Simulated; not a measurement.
An input:

```yaml
crystal:
  lattice:
    - [3.143965857, 0.0, 0.0]
    - [-1.5719829285, 2.7227543008, 0.0]
    - [0.0, 0.0, 5.0894642375]
  atoms:
    - { symbol: Zr, position: [0.3333333333, 0.6666666667, 0.25] }
    - { symbol: Zr, position: [0.6666666667, 0.3333333333, 0.75] }
hamiltonian:
  xc: lda
  pseudopotentials:
    kind: paw
    paw:
      Zr: "pseudopotentials/Zr.paw"
basis:
  ecutwfc: 800
  fft_grid_basis: typed
kpoints:
  mp_grid: { grid: [12, 12, 6], shift: [0, 0, 0] }
magnetization:
  spin_polarized: false
scf:
  occupations: { method: fermi_dirac, width: 0.1 }
  lower_state_search: "off"
output:
  stress: true
```

Output

```
Warning: the record states the generating functional pbe (its physics header spells it `PBE`), which answers neither for hamiltonian.xc's functional nor for the lda family's — results may be inconsistent (PPs are generated against a specific XC)
Engine: dft, aarch64-unknown-linux-gnu
Pseudopotentials: kind: paw
Pseudopotential: Zr, paw, valence charge 12, recommended cutoff 420 eV (normal) 
Functional definition: SPW92
  exchange = slater_x
  correlation = pw_c
Crystal: 2 atoms, lattice volume = 43.567 Å³
Basis set: ecut = 800 eV, 2273 PW (Γ)
Bands: 16, of which v1, the nominal top of the filled ones, is band 12 counted from 1 (11 counted from 0)
Symmetry: 24 space group operations
Space group: P63/mmc (ITA 194), of the structure as read, at distance tolerance 3.5e-5 Å
k-points: 76 of 864
Non-local potential: Zr, projectors of the file, l = 0: 3, l = 1: 2, l = 2: 2, l = 3: 2
PAW form: soft (Blöchl's): semilocal exchange-correlation on the pseudo side does not see the compensation charge
PAW frozen core: Zr, regenerated for the run's functional, and the local potential with it (the file was generated under x = pbe(κ = 0.804, μ = 0.2195149727645171), c = pbe(β = 0.06672455060314922))
PAW one-centre angular grid: Zr, 590 points (default); XC on 64 Gauss nodes
Initial density: superposition of atomic densities (neutral atoms: chi_scale 0, normalization atom), corrected by the library's trained network
Initial wavefunctions: pseudopotential atomic-orbital guess
Functional: x = slater, c = lda
SCF iter   1: F=—  HF=-8154.960689 eV  |F-HF|=—  |Δ(HF+E_count)|=         —  Δρ=5.59e-3  dr2=3.91e-3  ethr=1.77e-3  ⟨swp⟩=4.9  Hψ=5218  notcnv=0
SCF iter   2: F=—  HF=-8154.960170 eV  |F-HF|=—  |Δ(HF+E_count)|=   5.18e-4  Δρ=3.20e-3  dr2=1.39e-3  ethr=1.63e-5  ⟨swp⟩=2.5  Hψ=2578  notcnv=0
SCF iter   3: F=—  HF=-8154.960251 eV  |F-HF|=—  |Δ(HF+E_count)|=   8.06e-5  Δρ=4.20e-4  dr2=3.35e-5  ethr=5.80e-6  ⟨swp⟩=2.1  Hψ=2068  notcnv=0
SCF iter   4: F=—  HF=-8154.960243 eV  |F-HF|=—  |Δ(HF+E_count)|=   8.25e-6  Δρ=9.46e-5  dr2=2.43e-6  ethr=1.40e-7  ⟨swp⟩=2.4  Hψ=2157  notcnv=0
SCF iter   5: F=—  HF=-8154.960243 eV  |F-HF|=—  |Δ(HF+E_count)|=   3.16e-7  Δρ=2.00e-5  dr2=1.47e-7  ethr=1.01e-8  ⟨swp⟩=1.0  Hψ=1216  notcnv=0
SCF iter   6: F=-8154.960243 eV  HF=-8154.960243 eV  |F-HF|=6.39e-9  |Δ(HF+E_count)|=   1.92e-8  Δρ=5.98e-6  dr2=8.78e-9  ethr=4.17e-10  ⟨swp⟩=4.0  Hψ=3664  notcnv=0
SCF 1 converged in 6 iterations: F = -8154.960243 eV  dr2 = 8.78e-9
SCF converged after 6 iterations
Free energy (F): -8154.960243 eV
Harris-Foulkes:  -8154.960243 eV  (|F-HF|=6.39e-9)
Internal energy: -8154.887207 eV  (E = F + TS)
E sigma→0 (E₀):  -8154.923725 eV
Entropy (-TS):   -0.073036 eV (-36.518 meV/atom)
Fermi energy:    14.802234 eV
--- Per-component energies (eV) ---
  E_band       = -170.470818
  E_kinetic    = 669.659077
  E_local      = -1201.061138  (includes V_loc(G=0)·N_el)
  E_nonlocal   = 170.283585
  E_hartree    = 370.422704
  E_xc         = -321.622907
  E_vxc        = -382.112931  (∫ρ·V_xc dr)
  E_paw        = -5698.999201  (= ΣΔE_a)
  E_vpaw       = -168.081906  (= ΣTr[D̂ρ^β])
  E_aug_tail   = -0.000005  (compensation charges beyond the density's cutoff)
  E_ewald      = -2144.310124
  E_core_change = 0.740802  (= ΣΔE_core)
  E_smearing   = -0.073036  (= −TS)
  E_closure    = 0.000000  (closes the sum)
  Σ components = -8154.960243   (vs F -8154.960243, Δ=0.00e0)
--- Stress (GPa, compression-positive) ---
        0.100750       0.000000      -0.000000
       -0.000000       0.100750      -0.000000
       -0.000000      -0.000000       0.018482
  P = ⅓ Tr σ = 0.0733 GPa (0.733 kbar)
```

Launched by

```sh
dft run input.yaml --threads 2 --pin off --max-ram 5120MiB --backend cpu --events-out ev --progress --plain --runs-dir out
```

On 2 threads of Arm Neoverse V2 (shared host) this took about 3 s of wall time and 5.9 s of CPU time, with 0.4 GiB at the peak.
